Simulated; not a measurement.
The elements of this relaxed trial crystal are hidden behind letters.

```
lattice vectors (Å)
   4.1504   -1.4214    0.0000
   4.1504    1.4214    0.0000
  -0.9478    0.0000    3.8647
fractional positions
X 0.8709 0.8709 0.0667
X 0.1291 0.1291 0.9333
Z 0.0904 0.0904 0.4320
Z 0.2879 0.2879 0.3852
Z 0.9096 0.9096 0.5680
Z 0.7121 0.7121 0.6148
```

Level of theory: DFT PBE, scalar-relativistic, plane waves, PAW. Settings of the last relaxation (6-atom cell): 420 eV, 14×14×10 k points, Gaussian smearing of 0.10 eV, no spin polarisation.

| Item | Value |
| --- | --- |
| Space group | C2/m (No. 12) |
| Conventional cell | a = 8.301 Å, b = 2.843 Å, c = 3.979 Å, β = 103.8° |
| Volume per atom | 7.60 Å³ |
| Density | 2.23 g/cm³ |
| Formation energy | +0.17 eV/atom |
| Gap on the 14×14×10 mesh of the 6-atom cell | 0 eV (a metal) |

Energies are uncorrected and count from the elements' standard states at the same level.

**Question.** X is an s-block element of period 2 and Z is a p-block element of period 2. Which elements are they?

**Answer.** X = Be, Z = B, so the formula is BeB2. Density times volume gives a mean mass of 2.23 × 7.60/1.6605 = 10.2 u per atom, and this set has 10.2 u. Among the elements that the hints allow, noble gases aside, only these give it. Be is surrounded by 6 B at 1.94–2.13 Å and 3 Be at 2.33–2.41 Å; B on its first site is surrounded by 4 B at 1.69–1.79 Å and 3 Be at 1.94–2.08 Å; B on its second site has 5 B at 1.69–1.88 Å, 1 Be at 1.96 Å and 2 Be at 2.13 Å.

This cell was reached by moving the atoms of another relaxed cell at random and relaxing again, last within the group found; it had no such test of its own.

Wall times with 6 atoms in the input, where recorded: PBE single point, 1.5 s; PBE cell relaxation, 1.8 min. They ran on one thread of Intel Xeon Platinum 8488C (Sapphire Rapids). Launch command: `dft run input.yaml --threads 1 --pin off --max-ram 2048MiB --backend cpu --events-out ev --progress --plain --runs-dir out`. Each time covers all that its run computed. The hosts were shared with other jobs. The program was a development build.
